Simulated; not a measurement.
input.yaml

```yaml
crystal:
  lattice:
    - [5.1672195284, 0.0, 0.0]
    - [-2.5836097642, 4.4749433785, 0.0]
    - [0.0, 0.0, 16.8761389799]
  atoms:
    - { symbol: Rb, position: [0.0, 0.0, 0.0] }
    - { symbol: Rb, position: [0.0, 0.0, 0.5] }
    - { symbol: Rb, position: [0.3333333333, 0.6666666667, 0.25] }
    - { symbol: Rb, position: [0.6666666667, 0.3333333333, 0.75] }
hamiltonian:
  xc: pbesol
  pseudopotentials:
    kind: paw
    paw:
      Rb: "pseudopotentials/Rb.paw"
basis:
  ecutwfc: 420
  fft_grid_basis: typed
kpoints:
  mp_grid: { grid: [8, 8, 3], shift: [0, 0, 0] }
magnetization:
  spin_polarized: false
scf:
  occupations: { method: fermi_dirac, width: 0.1 }
  lower_state_search: "off"
output:
  stress: true
```

Terminal output

```
Warning: the record states the generating functional pbe (its physics header spells it `PBE`), which answers neither for hamiltonian.xc's functional nor for the pbesol family's — results may be inconsistent (PPs are generated against a specific XC)
Engine: dft, x86_64-unknown-linux-gnu
Pseudopotentials: kind: paw
Pseudopotential: Rb, paw, valence charge 9, recommended cutoff 420 eV (normal) 
Functional definition: PBEsol
  exchange = pbesol_x
  correlation = pbesol_c
Crystal: 4 atoms, lattice volume = 390.227 Å³
Basis set: ecut = 420 eV, 7575 PW (Γ)
Bands: 22, of which v1, the nominal top of the filled ones, is band 18 counted from 1 (17 counted from 0)
Symmetry: 24 space group operations
Space group: P63/mmc (ITA 194), of the structure as read, at distance tolerance 7.3e-5 Å
k-points: 20 of 192
Non-local potential: Rb, projectors of the file, l = 0: 3, l = 1: 2, l = 2: 2
PAW form: soft (Blöchl's): semilocal exchange-correlation on the pseudo side does not see the compensation charge
PAW frozen core: Rb, regenerated for the run's functional, and the local potential with it (the file was generated under x = pbe(κ = 0.804, μ = 0.2195149727645171), c = pbe(β = 0.06672455060314922))
PAW one-centre angular grid: Rb, 110 points (default); XC on 64 Gauss nodes
Initial density: superposition of atomic densities (neutral atoms: chi_scale 0, normalization atom), corrected by the library's trained network
Initial wavefunctions: pseudopotential atomic-orbital guess
Functional: x = pbesol(κ = 0.804, μ = 0.12345679012345678), c = pbesol(β = 0.046)
SCF iter   1: F=—  HF=-12867.989894 eV  |F-HF|=—  |Δ(HF+E_count)|=         —  Δρ=6.40e-4  dr2=7.00e-4  ethr=1.77e-3  ⟨swp⟩=7.7  Hψ=2098  notcnv=0
SCF iter   2: F=—  HF=-12867.989869 eV  |F-HF|=—  |Δ(HF+E_count)|=   2.55e-5  Δρ=2.42e-4  dr2=1.79e-4  ethr=1.95e-6  ⟨swp⟩=3.6  Hψ=1278  notcnv=0
SCF iter   3: F=—  HF=-12867.989950 eV  |F-HF|=—  |Δ(HF+E_count)|=   8.15e-5  Δρ=7.33e-5  dr2=4.68e-5  ethr=4.98e-7  ⟨swp⟩=2.9  Hψ=834  notcnv=0
SCF iter   4: F=—  HF=-12867.989879 eV  |F-HF|=—  |Δ(HF+E_count)|=   7.11e-5  Δρ=2.37e-5  dr2=9.75e-6  ethr=1.30e-7  ⟨swp⟩=1.9  Hψ=485  notcnv=0
SCF iter   5: F=—  HF=-12867.989879 eV  |F-HF|=—  |Δ(HF+E_count)|=   4.87e-7  Δρ=1.08e-5  dr2=6.36e-7  ethr=2.71e-8  ⟨swp⟩=1.9  Hψ=478  notcnv=0
SCF iter   6: F=-12867.989879 eV  HF=-12867.989879 eV  |F-HF|=6.29e-9  |Δ(HF+E_count)|=   1.85e-7  Δρ=1.92e-6  dr2=3.64e-8  ethr=2.78e-10  ⟨swp⟩=3.2  Hψ=2066  notcnv=0
SCF 1 converged in 6 iterations: F = -12867.989879 eV  dr2 = 3.64e-8
SCF converged after 6 iterations
Free energy (F): -12867.989879 eV
Harris-Foulkes:  -12867.989879 eV  (|F-HF|=6.29e-9)
Internal energy: -12867.864478 eV  (E = F + TS)
E sigma→0 (E₀):  -12867.927178 eV
Entropy (-TS):   -0.125401 eV (-31.350 meV/atom)
Fermi energy:    1.588667 eV
--- Per-component energies (eV) ---
  E_band       = -487.613442
  E_kinetic    = 762.660150
  E_local      = -2898.687646  (includes V_loc(G=0)·N_el)
  E_nonlocal   = 700.244589
  E_hartree    = 818.453503
  E_xc         = -510.412120
  E_vxc        = -536.266258  (∫ρ·V_xc dr)
  E_paw        = -10277.052708  (= ΣΔE_a)
  E_vpaw       = -152.473200  (= ΣTr[D̂ρ^β])
  E_aug_tail   = -0.000005  (compensation charges beyond the density's cutoff)
  E_ewald      = -1463.564925
  E_core_change = 0.494683  (= ΣΔE_core)
  E_smearing   = -0.125401  (= −TS)
  E_closure    = -0.000000  (closes the sum)
  Σ components = -12867.989879   (vs F -12867.989879, Δ=0.00e0)
--- Stress (GPa, compression-positive) ---
       -0.257863       0.000000       0.000000
       -0.000000      -0.257863       0.000000
        0.000000       0.000000      -0.292248
  P = ⅓ Tr σ = -0.2693 GPa (-2.693 kbar)
```

Time and hardware: the PBEsol equation of state behind this (4 atoms in its input) took 2.9 s of wall time on 2 threads of Intel Xeon 6975P-C (Granite Rapids). The host was shared, so the time is rough. The program was a development build.
